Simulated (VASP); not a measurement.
# SnTe (Fm-3m) in VASP: single point with PBEsol

Aim: the single point of SnTe with PBEsol.

Program: VASP 6.6.1. These are calculated values, not measurements. Logs are shortened: lines on timing, memory, paths and dates and some standing lists are left out, and cuts for length are marked.

**What was measured.**

From a printed reference work, textbook, for a bulk crystal of SnTe at 300 K: band gap 0.18 eV (direct).

The results are compared with them further down.

### 1 The cell of the first run

The structure is cubic, space group Fm-3m (No. 225). The conventional cell has a = 6.302 Å, b = 6.302 Å, c = 6.302 Å, α = 90.00°, β = 90.00°, γ = 90.00°. Te (site symmetry m-3m) has 6 Sn at 3.15 Å within 4.1 Å. Within 4.1 Å of Sn (site symmetry m-3m) lie 6 Te at 3.15 Å.

### 2 Single point, PBEsol

INCAR

```
SYSTEM = SnTe
ALGO = Normal ; EDIFF = 1E-6
ENCUT = 500 ; GGA = PS
GGA_COMPAT = .False. ; ISIF = 2
ISMEAR = 0 ; LASPH = .True.
LCHARG = .True. ; LELF = .True.
LREAL = .False. ; LVHAR = .True.
LWAVE = .False. ; NBANDS = 17
NELM = 120 ; PREC = Accurate
SIGMA = 0.05
```

KPOINTS

```
k-points
0
Gamma
  8 8 8
  0 0 0
```

POSCAR

```
SnTe
1.0
    0.0000000000      3.1508500000      3.1508500000
    3.1508500000      0.0000000000      3.1508500000
    3.1508500000      3.1508500000      0.0000000000
Te Sn
1 1
Direct
    0.5000000000      0.5000000000      0.5000000000
    0.0000000000      0.0000000000      0.0000000000
```

Potentials or basis: VASP PAW PBE potentials, release 64 (Te, Sn_d).

Launch:

```
cat potpaw_PBE.64/Te/POTCAR potpaw_PBE.64/Sn_d/POTCAR > POTCAR
mpirun -np 1 vasp_std > vasp.out
```

OUTCAR:

```text
SYSTEM = SnTe
   EDIFF = 1E-6
   ENCUT = 500
   GGA = PS
   ISIF = 2
   ISMEAR = 0
   LASPH = .True.
   LREAL = .False.
   NELM = 120
   PREC = Accurate

 ion  position               nearest neighbor table
   1  0.500  0.500  0.500-   2 3.15   2 3.15   2 3.15   2 3.15   2 3.15   2 3.15
   2  0.000  0.000  0.000-   1 3.15   1 3.15   1 3.15   1 3.15   1 3.15   1 3.15

  LATTYP: Found a face centered cubic cell.
 ALAT       =     6.3017000000

  Lattice vectors:

 A1 = (   0.0000000000,   3.1508500000,   3.1508500000)
 A2 = (   3.1508500000,   0.0000000000,   3.1508500000)
 A3 = (   3.1508500000,   3.1508500000,   0.0000000000)

Analysis of symmetry for initial positions (statically):
=====================================================================
 Subroutine PRICEL returns:
 Original cell was already a primitive cell.

 Routine SETGRP: Setting up the symmetry group for a
 face centered cubic supercell.

 Subroutine GETGRP returns: Found 48 space group operations
 (whereof 48 operations were pure point group operations)
 out of a pool of 48 trial point group operations.

The static configuration has the point symmetry O_h .

Analysis of symmetry for dynamics (positions and initial velocities):
=====================================================================
 Subroutine PRICEL returns:
 Original cell was already a primitive cell.

 Routine SETGRP: Setting up the symmetry group for a
 face centered cubic supercell.

 Subroutine GETGRP returns: Found 48 space group operations
 (whereof 48 operations were pure point group operations)
 out of a pool of 48 trial point group operations.

The dynamic configuration has the point symmetry O_h .

 Subroutine INISYM returns: Found 48 space group operations
 (whereof 48 operations are pure point group operations),
 and found     1 'primitive' translations

----------------------------------------------------------------------------------------

                                     Primitive cell

  volume of cell :      62.5624

  direct lattice vectors                    reciprocal lattice vectors
     0.000000000  3.150850000  3.150850000    -0.158687338  0.158687338  0.158687338
     3.150850000  0.000000000  3.150850000     0.158687338 -0.158687338  0.158687338
     3.150850000  3.150850000  0.000000000     0.158687338  0.158687338 -0.158687338

  length of vectors
     4.455974803  4.455974803  4.455974803     0.274854533  0.274854533  0.274854533

  position of ions in fractional coordinates (direct lattice)
     0.500000000  0.500000000  0.500000000
     0.000000000  0.000000000  0.000000000

  ion indices of the primitive-cell ions
   primitive index   ion index
                 1           1
                 2           2

----------------------------------------------------------------------------------------

 KPOINTS: k-points

Automatic generation of k-mesh.
 Grid dimensions read from file:
 generate k-points for:    8    8    8

 Generating k-lattice:

  Cartesian coordinates                     Fractional coordinates (reciprocal lattice)
    -0.019835917  0.019835917  0.019835917     0.125000000  0.000000000  0.000000000
     0.019835917 -0.019835917  0.019835917     0.000000000  0.125000000  0.000000000
     0.019835917  0.019835917 -0.019835917     0.000000000  0.000000000  0.125000000

  Length of vectors
     0.034356817  0.034356817  0.034356817

  Shift w.r.t. Gamma in fractional coordinates (k-lattice)
     0.000000000  0.000000000  0.000000000

 Subroutine IBZKPT returns following result:
 ===========================================

 Found     29 irreducible k-points:

 Following reciprocal coordinates:
            Coordinates               Weight
  0.000000  0.000000  0.000000      1.000000
  0.125000  0.000000  0.000000      8.000000
  0.250000  0.000000  0.000000      8.000000
  0.375000  0.000000  0.000000      8.000000
  0.500000  0.000000  0.000000      4.000000
  0.125000  0.125000  0.000000      6.000000
[... 16 lines left out ...]
  0.500000  0.250000  0.125000     48.000000
 -0.375000  0.250000  0.125000     24.000000
 [... further k-points ...]
   k-points           NKPTS =     29   k-points in BZ     NKDIM =     29   number of bands    NBANDS=     17
   number of dos      NEDOS =    301   number of ions     NIONS =      2
   total plane-waves  NPLWV =  32768
   dimension x,y,z NGX =    32 NGY =   32 NGZ =   32
   dimension x,y,z NGXF=    64 NGYF=   64 NGZF=   64
   ions per type =               1   1
   NGX,Y,Z   is equivalent  to a cutoff of  11.94, 11.94, 11.94 a.u.
   NGXF,Y,Z  is equivalent  to a cutoff of  23.88, 23.88, 23.88 a.u.
 SYSTEM =  SnTe
   PREC   = accura    normal or accurate (medium, high low for compatibility)
   ISTART =      0    job   : 0-new  1-cont  2-samecut
   ICHARG =      2    charge: 1-file 2-atom 10-const
   ISPIN  =      1    spin polarized calculation?
   LNONCOLLINEAR =      F non collinear calculations
   LSORBIT =      F    spin-orbit coupling
   LASPH  =      T    aspherical Exc in radial PAW
   ENCUT  =  500.0 eV  36.75 Ry    6.06 a.u.   8.12  8.12  8.12*2*pi/ulx,y,z
   NELM   =    120;   NELMIN=  2; NELMDL= -5     # of ELM steps
   EDIFF  = 0.1E-05   stopping-criterion for ELM
   LREAL  =      F    real-space projection
   EDIFFG = 0.1E-04   stopping-criterion for IOM
   NSW    =      0    number of steps for IOM
   IBRION =     -1    ionic relax: 0-MD 1-quasi-New 2-CG
   NFREE  =      0    steps in history (QN), initial steepest desc. (CG)
   ISIF   =      2    stress and relaxation
   ISYM   =      2    0-nonsym 1-usesym 2-fastsym
   POTIM  = 0.5000    time-step for ionic-motion
   TEBEG  =    0.0;   TEEND  =   0.0 temperature during run
   PSTRESS=    0.0 pullay stress
   NELECT =      20.0000    total number of electrons
   NUPDOWN=      -1.0000    fix difference up-down
   EMIN   =  10.00;   EMAX   =-10.00  energy-range for DOS
   EFERMI =   0.00;   METHOD = LEGACY
   ISMEAR =     0;   SIGMA  =   0.05  broadening in eV -4-tet -1-fermi 0-gaus
   EFERMI_NEDOS =   21; number of points for ismear=-14 and -15
   IALGO  =     38    algorithm
   IMIX   =      4    mixing-type and parameters
     AMIX     =   0.40;   BMIX     =  1.00
     AMIX_MAG =   1.60;   BMIX_MAG =  1.00
  volume/ion in A,a.u.               =      31.28       211.10
  Fermi-wavevector in a.u.,A,eV,Ry     =   1.119387  2.115336 17.048485  1.253028
  Thomas-Fermi vector in A             =   2.256026
   LORBIT       =      0    0 simple, 1 ext, 2 COOP (PROOUT), +10 PAW based schemes
   GGA     = PS    functional components
   LHFCALC =     F    Hartree Fock is set to
   AEXX    =    0.0000 exact exchange contribution
   IVDW    =     0    specifies the selected vdW correction
   LEPSILON=     F    determine dielectric tensor
   LRPA    =     F    only Hartree local field effects (RPA)
 non-spin polarized calculation
 Gauss-broadening in eV      SIGMA  =   0.05
  energy-cutoff  :      500.00
  volume of cell :       62.56
 maximum number of plane-waves:      1639
   NGX = 17   NGY = 17   NGZ = 17

 number of electron      20.0000011 magnetization

 Free energy of the ion-electron system (eV)
  ---------------------------------------------------
  ext. energy  EPLUGINS =         0.00000000
  ---------------------------------------------------
  free energy    TOTEN  =        -8.33758381 eV

  energy without entropy =       -8.33752551  energy(sigma->0) =       -8.33755466

 E-fermi :   6.8232     XC(G=0):  -9.6540

 val. band max:        6.7521072179   @ k =   0.5000   0.0000   0.0000
 cond. band min:       6.8943401619   @ k =   0.5000   0.0000   0.0000
 fundamental gap:      0.1422329441
 Fermi energy:         6.8232236895

 k-point     1 :       0.0000    0.0000    0.0000
  band No.  band energies     occupation
      1     -14.9830      2.00000
      2     -14.9830      2.00000
      3     -14.9760      2.00000
      4     -14.9760      2.00000
      5     -14.9760      2.00000
      6      -6.0162      2.00000
[... 9 lines left out ...]
     16      11.5193      0.00000
     17      13.4924      0.00000

 k-point     2 :       0.1250    0.0000    0.0000
  band No.  band energies     occupation
      1     -14.9835      2.00000
      2     -14.9835      2.00000
      3     -14.9757      2.00000
      4     -14.9750      2.00000
      5     -14.9750      2.00000
      6      -5.8842      2.00000
[... 9 lines left out ...]
     16      11.8427      0.00000
     17      14.6178      0.00000

 k-point     3 :       0.2500    0.0000    0.0000
  band No.  band energies     occupation
      1     -14.9854      2.00000
      2     -14.9854      2.00000
      3     -14.9751      2.00000
      4     -14.9726      2.00000
      5     -14.9726      2.00000
      6      -5.5126      2.00000
[... 9 lines left out ...]
     16      12.7348      0.00000
     17      16.6164      0.00000

 k-point     4 :       0.3750    0.0000    0.0000
  band No.  band energies     occupation
      1     -14.9874      2.00000
      2     -14.9874      2.00000
      3     -14.9746      2.00000
      4     -14.9700      2.00000
      5     -14.9700      2.00000
      6      -5.0128      2.00000
[... 9 lines left out ...]
     16      14.1184      0.00000
     17      17.0339      0.00000
[... 343 lines left out ...]
      1     -14.9900      2.00000
      2     -14.9829      2.00000
      3     -14.9762      2.00000
      4     -14.9707      2.00000
      5     -14.9702      2.00000
      6      -5.2115      2.00000
[... 9 lines left out ...]
     16      14.8605      0.00000
     17      15.0694      0.00000

 k-point    23 :       0.5000    0.2500    0.1250
  band No.  band energies     occupation
      1     -14.9913      2.00000
      2     -14.9845      2.00000
      3     -14.9746      2.00000
      4     -14.9700      2.00000
      5     -14.9684      2.00000
      6      -4.7764      2.00000
[... 9 lines left out ...]
     16      15.0272      0.00000
     17      16.3689      0.00000

 k-point    24 :      -0.3750    0.2500    0.1250
  band No.  band energies     occupation
      1     -14.9916      2.00000
      2     -14.9854      2.00000
      3     -14.9730      2.00000
      4     -14.9708      2.00000
      5     -14.9675      2.00000
      6      -4.5450      2.00000
[... 9 lines left out ...]
     16      16.1783      0.00000
     17      16.2415      0.00000

 [... further k-points ...]

------------------------ aborting loop because EDIFF is reached ----------------------------------------

  FORCE on cell =-STRESS in cart. coord.  units (eV):
  Direction    XX          YY          ZZ          XY          YZ          ZX
  --------------------------------------------------------------------------------------
  -------------------------------------------------------------------------------------
  Total       -0.1226496     -0.1226496     -0.1226496      0.0000000      0.0000000      0.0000000
  in kB       -3.1409686     -3.1409686     -3.1409686      0.0000000      0.0000000      0.0000000
  external PRESSURE =      -3.1409686 kB  Pullay stress =       0.0000000 kB

 VOLUME and BASIS-vectors are now :
 -----------------------------------------------------------------------------
  energy-cutoff  :      500.00
  volume of cell :       62.56
      direct lattice vectors                 reciprocal lattice vectors
     0.000000000  3.150850000  3.150850000    -0.158687338  0.158687338  0.158687338
     3.150850000  0.000000000  3.150850000     0.158687338 -0.158687338  0.158687338
     3.150850000  3.150850000  0.000000000     0.158687338  0.158687338 -0.158687338

 POSITION                                       TOTAL-FORCE (eV/Angst)
 -----------------------------------------------------------------------------------
      3.15085      3.15085      3.15085        -0.000000      0.000000      0.000000
      0.00000      0.00000      0.00000         0.000000     -0.000000     -0.000000
 -----------------------------------------------------------------------------------
    total drift:                                0.000000     -0.000000     -0.000000

  FREE ENERGIE OF THE ION-ELECTRON SYSTEM (eV)
  ---------------------------------------------------
  free  energy   TOTEN  =        -8.3375838095 eV

  energy  without entropy=       -8.3375255150  energy(sigma->0) =       -8.33755466
```

It took 17 s on 1 thread of Intel Xeon 8481C, shared host; peak memory 0.19 GiB.

What came out:

```
Free energy            : -8.3376 eV
Pressure               : -0.3 GPa
Band gap on the k mesh : 0.14 eV
```

Levels at points of the mesh, in eV from the valence-band top:
```csv
k point,band 7,band 8,band 9,band 10,band 11,band 12,band 13,band 14
"(0.00, 0.00, 0.00)",-4.66,-2.08,-2.08,-2.08,3.38,3.38,3.38,4.77
"(0.50, 0.00, 0.00)",-8.31,-1.74,-1.74,0.00,0.14,0.40,0.40,7.74
"(0.50, 0.50, 0.00)",-6.44,-5.55,-3.70,-3.70,2.15,4.96,4.96,6.42
```

Caveat: semilocal functionals underestimate gaps, and a narrow one can read as zero; the PAW data sets were made with another functional, which shifts forces and pressure a little; spin-orbit coupling is left out, which moves the levels of the heavy elements.

### 3 Against experiment

Step 2. Against the measured gap of SnTe, 0.18 eV (direct; 300 K; a printed reference work, textbook), the calculated 0.14 eV is off by -0.04 eV. Spin-orbit coupling on Sn, Te is left out. The value is that of PBEsol on a finite k mesh, which can miss the band edges, without temperature or zero-point motion. Semilocal functionals fall short of measured gaps as a rule.
